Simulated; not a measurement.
Method: DFT PBE, scalar-relativistic, plane waves, PAW. Settings: cutoff 420 eV, Γ-centred meshes spaced at most about 0.3 Å⁻¹ (2π included), Gaussian smearing. No spin polarisation.

All energies are static (0 K, no zero-point motion).

Problem. Which of these relaxed structures of Te₂Pb₃Se is the lowest in energy?
A. Space group Imm2 (No. 44), orthorhombic, a = 4.562 Å, b = 19.332 Å, c = 4.629 Å. Te has 6 Pb at 3.21–3.30 Å; Pb on a site of symmetry m is surrounded by 1 Se at 3.11 Å and 5 Te at 3.21–3.30 Å; Pb on a site of symmetry mm2 is surrounded by 2 Se at 3.01 Å, 2 Te at 3.26 Å and 2 Se at 3.51 Å; around Se lie 4 Pb at 3.01–3.11 Å and 2 Pb at 3.51 Å.
B. Space group P-3m1 (No. 164), trigonal, a = 4.560 Å, c = 11.172 Å. Te is surrounded by 6 Pb at 3.27 Å; Pb on a site of symmetry 3m is surrounded by 3 Se at 3.14 Å and 3 Te at 3.27 Å; around Pb on a site of symmetry -3m lie 6 Te at 3.27 Å; around Se lie 6 Pb at 3.14 Å.

Solution. B. The other, A, lies 10 meV/atom higher. Counting Se or Te atoms around Pb (for each partner element, those within 1.25 times its shortest distance or 1.15 times the sum of covalent radii, where it is the nearest in units of that sum or under 1.3; a plus sign parts groups by distance over the sum of covalent radii; a slash parts the counts of unlike sites): B has Pb 6; A has Pb 4+2/6. Origin: A, invented, then shaken at random and relaxed again; B, invented. Shaken at random and relaxed again, B came back.

These runs have no spin–orbit coupling, which can matter for Pb and Te. Cells without such a test can be saddle points. Some structure types and database cells were kept out of the candidates from the start, so a known form may be missing.
